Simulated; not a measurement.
Method: DFT PBE, scalar-relativistic, plane waves, PAW. All cells share a 420 eV cutoff and Γ-centred k meshes spaced about 0.3 Å⁻¹ or finer (0.25 for metals, 2π included). Collinear spin where magnetic atoms keep a moment.

All energies are static (0 K, no zero-point motion).

Two forms of ScF were relaxed alike.

1. (ferromagnetic moments up to 0.3 μB) Space group R-3m (No. 166), trigonal, a = 3.266 Å, c = 24.102 Å. Sc has 3 F at 2.20 Å; around F lie 3 Sc at 2.20 Å.

2. (ferromagnetic moments up to 0.3 μB) Space group R-3m (No. 166), trigonal, a = 3.274 Å, c = 22.379 Å. Sc is surrounded by 3 F at 2.20 Å; around F lie 3 Sc at 2.20 Å.

Question: Which form is favoured at zero pressure, and by what margin per atom?

Answer: They are level within the accuracy (3 meV/atom apart, with cell 2 the lower in these runs). Cell 1 has space group R-3m (No. 166), 18.6 Å³/atom and no gap on its mesh; cell 2 has space group R-3m (No. 166), 17.3 Å³/atom and no gap. Both come from trial cells of a structure search.

For metals, differences of a few meV/atom aren't resolved. Weakly bound directions are ill-defined at this level, which has no dispersion term (R-3m at 18.6 Å³/atom, R-3m at 17.3 Å³/atom), and this can change margins and order among such cells. Another magnetic order may lie lower. Cells relaxed within their symmetry can be saddle points.

Wall times, where recorded: PBE phonon run, 8.5 min on 3 threads; PBE cell relaxation (2 runs, 4 atoms), 11 to 13 min each on one thread. They ran on Intel Xeon Platinum 8375C (Ice Lake). The times give a sense of scale, and aren't a controlled comparison. The hosts were shared with other jobs. The program was a development build.
